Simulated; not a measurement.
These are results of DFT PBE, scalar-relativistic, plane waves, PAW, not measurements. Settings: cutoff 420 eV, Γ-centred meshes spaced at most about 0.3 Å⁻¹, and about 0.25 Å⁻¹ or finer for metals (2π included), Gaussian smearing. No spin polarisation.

Each guess is relaxed in cell and atoms at zero pressure, on a coarse mesh first where it starts far from rest and then on a converged one. The steps can't lower the symmetry of the start, but it can rise. Energies are static (0 K, no zero-point motion).

Two unrelaxed guesses for Ba2TaC2:

Guess 1.

```
Ba Ta C
1.0
     6.32383   -2.16404    0.00000
     6.32383    2.16404    0.00000
    -1.46816    0.00000    4.06816
Ba Ta C
2 1 2
Direct
  0.38512 0.38512 0.38724
  0.61488 0.61488 0.61276
  0.00000 0.00000 0.00000
  0.24998 0.24998 0.75317
  0.75002 0.75002 0.24683
```

Guess 2.

```
Ba Ta C
1.0
     3.99933    0.00000    0.00000
    -1.99966    3.46352    0.00000
     0.00000    0.00000    8.59480
Ba Ta C
2 1 2
Direct
  0.00000 0.00000 0.20769
  0.00000 0.00000 0.79231
  0.66667 0.33333 0.50000
  0.33333 0.66667 0.00000
  0.66667 0.33333 0.00000
```

Task: Do they relax into the same structure? If not, which is lower?

Result: No. Guess 1 ends lower, by 0.97 eV/atom. Guess 1: C2/m at 22.3 Å³/atom → Immm at 22.1 Å³/atom; Guess 2: P-6m2 at 23.8 Å³/atom → P-6m2 at 18.8 Å³/atom. Counting C atoms around Ba and Ta (those within 1.25 times the shortest such distance or 1.15 times the sum of covalent radii, 1.27 where that leaves under three; a plus sign parts nearer from farther groups; the shortest distance is added where it exceeds 1.18 times the sum of covalent radii), the end of guess 1 has Ba 2+2, Ta 4 and the end of guess 2 has Ba 6, Ta 8+18 from 5.6 Å. End of guess 1. Conventional cell: a = 3.313 Å, b = 6.113 Å, c = 10.931 Å. Around Ba lie 2 C at 2.80 Å, 2 C at 3.08 Å, 2 Ba at 3.31 Å, 1 Ba at 3.63 Å, 1 Ta at 3.65 Å, 4 Ta at 3.92 Å and 4 Ba at 3.93 Å; around Ta lie 4 C at 2.17 Å, 2 Ta at 3.31 Å, 2 Ba at 3.65 Å and 8 Ba at 3.92 Å; C has 2 Ta at 2.17 Å, 1 C at 2.79 Å, 2 Ba at 2.80 Å and 2 Ba at 3.08 Å. End of guess 2. Conventional cell: a = 3.126 Å, c = 11.119 Å. Around Ba lie 6 C at 2.87 Å, 6 Ba at 3.13 Å and 3 Ta at 3.79 Å; Ta has 6 Ta at 3.13 Å and 6 Ba at 3.79 Å; C on its first site has 3 C at 1.81 Å and 6 Ba at 2.87 Å; 1 more site not described.

Ends held by symmetry can be saddle points. Neither end is the lowest form computed: that has space group P-6m2 (No. 187) and lies 283 meV/atom below the better end. Even the lowest of the cells shown lies +0.42 eV/atom against the elements. Spin–orbit coupling, which can matter for Ta, is left out. Some candidate types were left out of the draw beforehand, so a known form may be missing.
